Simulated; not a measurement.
TlF (wurtzite) (it has left that coordination), relaxed with r2SCAN, was run under altered settings. All numbers are computed, without spin polarisation but where a row says otherwise.

```
CELL_PARAMETERS angstrom
4.61617 0.00000 0.00000
-2.30809 3.99772 0.00000
0.00000 0.00000 5.57921
ATOMIC_POSITIONS crystal
Tl 0.33333 0.66667 0.93728
Tl 0.66667 0.33333 0.43728
F 0.33333 0.66667 0.43772
F 0.66667 0.33333 0.93772
```

The base run's other keys:
```yaml
kpoints:
  mp_grid: { grid: [6, 6, 2] }
hamiltonian:
  xc: hse06
scf:
  occupations: { method: fixed }
  n_extra_bands: 5
```

It takes 14 iterations with 2017 plane waves at 420 eV and 14 k points, and leaves a mean stress of +1.46 GPa. The gap over this mesh is 3.990 eV. It ran on 4 threads of Arm Neoverse N1, on a shared host.

Outcomes, with energy and stress as changes against the base:

| setting | outcome | ΔF (meV/atom) | Δ mean stress (GPa) | gap on the mesh (eV) | iterations | wall time |
| --- | --- | --- | --- | --- | --- | --- |
| PBE hybrid, exx coeff 1.0, omega 0.2078 1/Å | converged | – | -1.1 | 6.767 | 24 | 49 s |
| scf.exx.ecutfock_ratio: 1 | converged | +69 | 0.0 | 3.989 | 14 | 30 s |

A dash marks a value that wasn't obtained or can't be compared. Stress is positive in compression. The base took 34 s. The base's mesh is coarse for a hybrid, so its own values aren't converged.

- PBE hybrid, exx coeff 1.0, omega 0.2078 1/Å. That is 100 % exact exchange, screened with ω = 0.2078 1/Å, against HSE06's 25 % screened at 0.208 1/Å. The mean stress moves by -1.1 GPa and the gap on the mesh by +2.777 eV (to 6.767). Totals of different functionals aren't comparable. The program warns that on this mesh the truncation of the exchange isn't bounded, so part of the change can be an error of the mesh.
- scf.exx.ecutfock_ratio: 1. The free energy moves by +69 meV an atom, the mean stress by 0.0 GPa and the gap on the mesh by 0.000 eV (to 3.989). The result is sensitive to this setting.

Spin-orbit coupling is left out; in compounds of Pb, Bi, Tl or Hg it can lower a gap by up to about 1 eV, split its edges or invert the bands.

The stress of a hybrid is loosely converged in these runs.

The meshes of the hybrids are coarse, so their gaps aren't converged to the digits shown.
